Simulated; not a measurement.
# YbO across functionals

```
Yb O
1.0
     0.00000    2.40932    2.40932
     2.40932    0.00000    2.40932
     2.40932    2.40932    0.00000
Yb O
1 1
Direct
  0.00000 0.00000 0.00000
  0.50000 0.50000 0.50000
```

Atom numbers follow the list: Yb1, O2.

The structure comes from a relaxation in the same program, started in the rocksalt type, and has space group Fm-3m. Whether it is a known phase or the ground state wasn't checked.

Semilocal functionals without a Hubbard term describe localised f shells poorly; where the shell is localised, the real material differs.

Spin–orbit coupling is left out, though it moves levels of the heavy atoms by tenths of an eV or more.

One fixed cell is solved with several functionals by all-electron LAPW, scalar-relativistically. A positive pressure means that the functional wants a larger cell.

Numerical set-up: a Γ-centred 15×15×15 k mesh, Fermi–Dirac smearing of 0.05 eV, basis error target 0.25 meV/atom, no spin polarisation.

```
setting  P (GPa)  lowest level at Γ above −25 eV, from the valence-band top or, without a gap, the Fermi level (eV)
    PBE     0.04                                                                                             -23.63
    LDA        ?                                                                                             -23.52
 PBEsol    -6.57                                                                                             -23.56
 r²SCAN        ?                                                                                             -24.73
```

**Question.** Fill in "P (GPa)" for the row "r²SCAN".

**Answer.** -3.73.

**Question.** What belongs in the row "LDA", column "P (GPa)"?

**Answer.** -11.70.

Run times: 4 timed runs behind this (inputs of 2 atoms) took 33 to 73 s of wall time each, on one thread of Intel Xeon 6975P-C (Granite Rapids), where recorded. Some hosts were shared, so the times are rough. The program was a development build.
